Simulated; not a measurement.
# CrN (P-6m2): a series of runs

One crystal, CrN, is run at these levels: r2SCAN+U; tasks: single point.

All numbers are computed with an electronic-structure code; they aren't measurements. Logs are shortened: lines on timing, memory, paths and dates and some standing lists are left out, and cuts for length are marked.

## 1. The structure

It takes space group P-6m2 (No. 187, hexagonal). Conventional cell: a = 2.896 Å, b = 2.896 Å, c = 2.827 Å, α = 90.00°, β = 90.00°, γ = 120.00°. Cr (site symmetry -6m2) is surrounded by 6 N at 2.19 Å. N (site symmetry -6m2) has 6 Cr at 2.19 Å as nearest neighbours.

The cell comes from a database or a generator and needn't be the stable form of this composition.

## 2. Single point, r2SCAN+U, collinear spin, ferromagnetic start

input.yaml reads:

```yaml
crystal:
  lattice:
    - [2.89624747, 0.0, 0.0]
    - [-1.44812373, 2.50822388, 0.0]
    - [0.0, 0.0, 2.82659404]
  atoms:
    - { symbol: Cr, position: [0.0, 0.0, 0.0], spin: 3.0 }
    - { symbol: "N", position: [0.6666666667, 0.3333333333, 0.5] }
hamiltonian:
  xc: r2scan
  pseudopotentials: { kind: paw }
  hubbard: { sites: [{ species: Cr, l: d, u_eff: 2.0 }] }
magnetization:
  spin_polarized: true
kpoints:
  mp_grid: { grid: [7, 7, 7] }
scf:
  occupations: { method: gaussian, width: 0.05 }
output:
  forces: true
  stress: true
  eigenvalues: true
```

Potentials or basis: built-in PAW.

Started as:

```
> dft run input.yaml --threads 2 --pin off --max-ram 5632MiB --backend cpu --events-out ev --progress --plain --runs-dir out
```

Output:

```text
Warning: RAYON_NUM_THREADS=2 ignored (pool sized by the plan → 2); use --threads N
Cr: projections on atomic orbitals take those of the free atom [Ne] 3s2 3p6 3d5 4s1, of charge +0.00 (hamiltonian.pseudopotentials.projection_atoms); the dataset's partial waves leave at most 7.0e-7 of an orbital's norm unspanned inside its sphere
N: projections on atomic orbitals take those of the free atom [He] 2s2 2p3, of charge +0.00 (hamiltonian.pseudopotentials.projection_atoms); the dataset's partial waves leave at most 9.3e-9 of an orbital's norm unspanned inside its sphere
Engine: dft, x86_64-unknown-linux-gnu
Pseudopotentials: kind: paw
Pseudopotential: Cr, paw, valence charge 14, recommended cutoff 500 eV (meta_gga), Cr.paw
Pseudopotential: N, paw, valence charge 5, recommended cutoff 500 eV (meta_gga), N.paw
Functional definition: r2SCAN
  parameter k0 = 0.174
  parameter k1 = 0.065
  parameter a1 = 4.9479
  exchange = r2scan_x(k0 = k0, k1 = k1, a1 = a1)
  correlation = r2scan_c
Crystal: 2 atoms, lattice volume = 20.534 Å³
Basis set: ecut = 500 eV, 527 PW (Γ), exchange–correlation on 96×96×96 points (64 copies of the dense FFT grid, shifted against one another)
Bands: 15, of which v1, the nominal top of the filled ones, is band 10 counted from 1 (9 counted from 0)
Symmetry: 12 space group operations
Space group: P-6m2 (ITA 187), of the structure as read, at distance tolerance 2.7e-5 Å
Magnetic group: BNS 187.209 (UNI 1439), of the structure as read, at distance tolerance 2.7e-5 Å
k-points: 32 of 343 (time reversal used)
Non-local potential: Cr, projectors of the file, l = 0: 3, l = 1: 2, l = 2: 3, l = 3: 1
Non-local potential: N, projectors of the file, l = 0: 2, l = 1: 2, l = 2: 1
PAW form: soft (Blöchl's): semilocal exchange-correlation on the pseudo side does not see the compensation charge
PAW frozen core: Cr, regenerated for the run's functional (the file was generated under x = pbe(κ = 0.804, μ = 0.2195149727645171), c = pbe(β = 0.06672455060314922))
PAW frozen core: N, regenerated for the run's functional (the file was generated under x = pbe(κ = 0.804, μ = 0.2195149727645171), c = pbe(β = 0.06672455060314922))
PAW one-centre angular grid: Cr, 590 points (default); XC on 160 Gauss nodes
PAW one-centre angular grid: N, 302 points (default); XC on 160 Gauss nodes
Initial density: superposition of atomic densities (chi_scale 0.1, normalization cell, long waves kept (reshape's long-wave potential 0.00 eV rms))
Starting moments: Σ|m| = 3 μB on 1 of 2 sites
Initial wavefunctions: pseudopotential atomic-orbital guess
Functional: x = r2scan, c = r2scan; τ floored in thin density (d = 2e-4 eV/Å³)
SCF iter   1: F=—  HF=-3766.184088 eV  |F-HF|=—  |Δ(HF+E_count)|=         —  Δρ=7.33e-2 (↑6.92e-2 ↓7.33e-2)  dr2=4.20e0  dr2_τ=9.83e-2  dr2_m=1.98e-1  M=2.991 μB ∫|m|=3.357 μB  β_m=1.00  ethr=3.10e-3  ⟨swp⟩=3.9  Hψ=4052  notcnv=0
preconditioner: auto → none  [metal: Δε(μ)=0.026 eV  Ē_g=11.814 eV  σ=0.050 eV  W_gap=0.29  n_scr=8 (ndim 8)  ℏωp=27.2 eV  f_vac=0.000  D(μ)=2.04/eV (n_scr^D=20)  sad-step TF]
SCF iter   2: F=—  HF=-3766.389424 eV  |F-HF|=—  |Δ(HF+E_count)|=   2.05e-1  Δρ=4.04e-2 (↑2.32e-2 ↓4.04e-2)  dr2=5.81e-1  dr2_τ=1.55e-2  dr2_m=8.04e-2  M=3.000 μB ∫|m|=3.695 μB  β_m=1.00  ethr=3.10e-3  ⟨swp⟩=2.1  Hψ=2227  notcnv=0  defer=50  κ⁻¹=1.0e0(r=1)
SCF iter   3: F=—  HF=-3766.426433 eV  |F-HF|=—  |Δ(HF+E_count)|=   3.70e-2  Δρ=2.29e-2 (↑2.29e-2 ↓1.54e-2)  dr2=7.22e-2  dr2_τ=6.66e-3  dr2_m=2.89e-2  M=3.000 μB ∫|m|=3.895 μB  β_m=1.00  ethr=3.06e-3  ⟨swp⟩=2.0  Hψ=1429  notcnv=0  defer=51  κ⁻¹=7.0e-3(r=2)
SCF iter   4: F=—  HF=-3766.500552 eV  |F-HF|=—  |Δ(HF+E_count)|=   7.41e-2  Δρ=7.28e-3 (↑7.28e-3 ↓6.05e-3)  dr2=2.83e-2  dr2_τ=5.75e-4  dr2_m=1.59e-3  M=3.000 μB ∫|m|=3.930 μB  β_m=0.30  ethr=3.80e-4  ⟨swp⟩=2.9  Hψ=1881  notcnv=0  defer=52  κ⁻¹=7.4e-4(r=3)
SCF iter   5: F=—  HF=-3766.577616 eV  |F-HF|=—  |Δ(HF+E_count)|=   7.71e-2  Δρ=4.32e-3 (↑3.62e-3 ↓4.32e-3)  dr2=4.54e-3  dr2_τ=1.14e-4  dr2_m=1.50e-3  M=3.000 μB ∫|m|=3.954 μB  β_m=1.00  ethr=1.49e-4  ⟨swp⟩=2.2  Hψ=1417  notcnv=0  defer=52  κ⁻¹=3.9e-5(r=4)
SCF iter   6: F=—  HF=-3766.615965 eV  |F-HF|=—  |Δ(HF+E_count)|=   3.83e-2  Δρ=2.76e-3 (↑2.12e-3 ↓2.76e-3)  dr2=1.29e-3  dr2_τ=6.23e-5  dr2_m=5.38e-4  M=3.000 μB ∫|m|=3.982 μB  β_m=1.00  ethr=2.39e-5  ⟨swp⟩=2.1  Hψ=1713  notcnv=0  defer=52  κ⁻¹=1.1e-6(r=5)
[... 13 lines left out ...]
this state was not tested for a lower state beside it, because the mixer in use, unlike msr1, does not test its closes by its own steps (another_mixer; see scf.mixing.algorithm and scf.lower_state_search)
SCF converged after 16 iterations
Magnetization: 3.0000 μB (11.0000 up, 8.0000 down)
Absolute magnetization: 4.0220 μB (∫|ρ↑−ρ↓|, with the PAW one-centre terms)
Spin contamination: 0.2682 ħ² per cell (⟨S²⟩ above its minimum at these occupations)
Per-site moments (μB) at R_I (Å): [(2.970559588398646, 0.9031293122329261), (-0.4919630315124194, 0.9031293122329261)]
Free energy (F): -3766.664392 eV
Harris-Foulkes:  -3766.664392 eV  (|F-HF|=7.08e-8)
Internal energy: -3766.663440 eV  (E = F + TS)
E sigma→0 (E₀):  -3766.663916 eV
Entropy (-TS):   -0.000952 eV (-0.476 meV/atom)
Fermi energy:    14.089325 eV
--- Per-component energies (eV) ---
  E_band       = -207.955596
  E_kinetic    = 469.275895
  E_local      = -1557.442988  (includes V_loc(G=0)·N_el)
  E_nonlocal   = 128.755027
  E_hartree    = 644.148790
  E_xc         = -195.322867
  E_vxc        = -281.615236  (∫ρ·V_xc dr)
  E_hubbard    = 1.124964  (on-site DFT+U / exact-exchange correction)
  E_vhub       = -2.325210  (the Hubbard potential's part of the band-sum identity)
  E_paw        = -1334.302140  (= ΣΔE_a)
  E_vpaw       = -270.209727  (= ΣTr[D̂ρ^β])
  E_aug_tail   = 0.000251  (compensation charges beyond the density's cutoff)
  E_vtau       = 17.304912  (kinetic-family band-sum trace: ∫τ·v_τ [+ j·A + Jᵃ·Aᵃ] dr)
  E_ewald      = -1922.598480
  E_core_change = -0.301892  (= ΣΔE_core)
  E_smearing   = -0.000952  (= −TS)
  E_closure    = -0.000000  (closes the sum)
  Σ components = -3766.664392   (vs F -3766.664392, Δ=0.00e0)
--- Forces (eV/Å), atoms counted from 1 ---
  atom   1  Cr     0.00000000     0.00000000     0.00000000
  atom   2  N     -0.00000000     0.00000000     0.00000000
  max |Σ_I F_I| component: 3.33e-16 eV/Å
--- Stress (GPa, compression-positive) ---
       -3.090528      -0.000000       0.000000
       -0.000000      -3.090528       0.000000
        0.000000       0.000000     -27.071854
  P = ⅓ Tr σ = -11.0843 GPa (-110.843 kbar)
--- Band table (eV; the first three rows and the last of 64) ---
  k-point 0 ↑: bands = ["-62.1540", "-32.2350", "-32.2350", "-32.2000", "-2.5948", "9.0233", "9.8011", "9.8011", "12.8371", "13.6124", "13.6124", "15.8954", "15.8954", "18.1705", "28.6179"]
  k-point 1 ↑: bands = ["-62.1514", "-32.2362", "-32.2321", "-32.2321", "-2.3254", "8.6892", "9.9538", "9.9538", "12.3378", "13.1721", "13.1721", "16.0663", "16.0663", "19.0326", "28.7426"]
  k-point 2 ↑: bands = ["-62.1484", "-32.3157", "-32.2255", "-32.2255", "-1.6331", "7.4296", "10.3651", "10.3651", "12.2526", "12.3609", "12.3609", "16.1753", "16.1753", "20.6411", "27.2694"]
  k-point 31 ↓: bands = ["-57.6992", "-28.2020", "-27.8230", "-27.7628", "-0.7365", "8.6353", "8.8704", "10.3243", "16.6664", "18.3090", "19.3582", "19.6277", "19.9990", "23.5659", "26.3448"]
Occupation matrices written to <dir>
```

occupation_matrices:

```text
# The occupation matrices of the corrected shells as a run of the program 0.0.0 ended. An entry of
# hamiltonian.hubbard.sites starts from them by `starting_ns: <path of this file>`, where that key's refused
# combinations let it.
[... 25 lines left out ...]
  site0_d_down:
    matrix:
      - [0.0650164718634117, 2.535180459525118e-19, 5.018330338781074e-18, -2.594355393828699e-18, -7.139810109164308e-18]
      - [2.1737797353632833e-19, 0.16671425804086398, 1.4803027747486184e-17, -8.48719959631523e-20, 9.162231343486796e-18]
      - [5.1628906284458075e-18, 1.4803027747486184e-17, 0.16671425804086393, -9.092360436585185e-18, -3.983377929280605e-19]
      - [-2.829265864533892e-18, -1.2591851130785352e-20, -9.327270907290378e-18, 0.08027043776657206, 1.4035700866823491e-18]
      - [-6.95910974708339e-18, 9.613982248689088e-18, -3.983377929280605e-19, 1.4035700866823491e-18, 0.08027043776657204]
```

Run time: 2.9 s. Hardware: 2 threads of Intel Xeon 6975P-C (Granite Rapids), shared host; peak memory 0.43 GiB.

Results:

- Free energy: -3766.6644 eV
- Pressure: -11.1 GPa
- Band gap on the k mesh: none (metal or under the smearing width)
- Net moment: 3.00 μB per cell
- Absolute moment: 4.02 μB per cell
- Site moments: Cr +2.97; N -0.49 μB

Eigenvalues of the final occupation matrices:
```csv
site,spin,trace,eigenvalues
site 1,1,4.02,0.59 0.59 0.92 0.92 0.98
site 1,2,0.56,0.07 0.08 0.08 0.17 0.17
```

Caveat: the magnetic or orbital state may not be the lowest; a cell with one magnetic atom can't hold antiferromagnetic order, which such compounds often take; the PAW data sets come from PBE, with cores solved anew for the run's functional, which leaves a small shift of forces and pressure. The state reached can hang on the start; a lower one may exist.

## 3. Single point, r2SCAN+U, collinear spin, ferromagnetic start

Edit input.yaml of step 2 so:

```diff
@@ -14,2 +14,4 @@
   spin_polarized: true
+  initial_magnetization: 3.0
+  spin_locking: { lock_magnetization: hard }
 kpoints:
@@ -22 +24,5 @@
   eigenvalues: true
+  write_density: true
+  write_potential: true
+  elf: true
+  volumetric_format: npy
```

Potentials or basis: built-in PAW.

Started as:

```
> dft run input.yaml --threads 2 --pin off --max-ram 5632MiB --backend cpu --events-out ev --progress --plain --runs-dir out
```

Wall time 2.6 s (2 threads of Intel Xeon 6975P-C (Granite Rapids), shared host); peak memory 0.43 GiB.

The run converged. Its results:

| Property | Result |
| --- | --- |
| Free energy | -3766.6644 eV |
| Pressure | -11.1 GPa |
| Net moment | 3.00 μB per cell |
| Absolute moment | 4.02 μB per cell |
| Site moments | Cr +2.97; N -0.49 μB |

Stress tensor (GPa, compression positive):
```
 -3.09   0.00   0.00
  0.00  -3.09   0.00
  0.00   0.00 -27.07
```

Eigenvalues of the final occupation matrices:
| site | spin | trace | eigenvalues |
| --- | --- | --- | --- |
| site 1 | 1 | 4.02 | 0.59 0.59 0.92 0.92 0.98 |
| site 1 | 2 | 0.56 | 0.07 0.08 0.08 0.17 0.17 |

Caveat: the magnetic or orbital state may not be the lowest; the total moment is fixed, so each spin has its own Fermi level; a cell with one magnetic atom can't hold antiferromagnetic order, which such compounds often take; the PAW data sets come from PBE, with cores solved anew for the run's functional, which leaves a small shift of forces and pressure; the thresholds are loose for stress. The state reached can hang on the start; a lower one may exist.
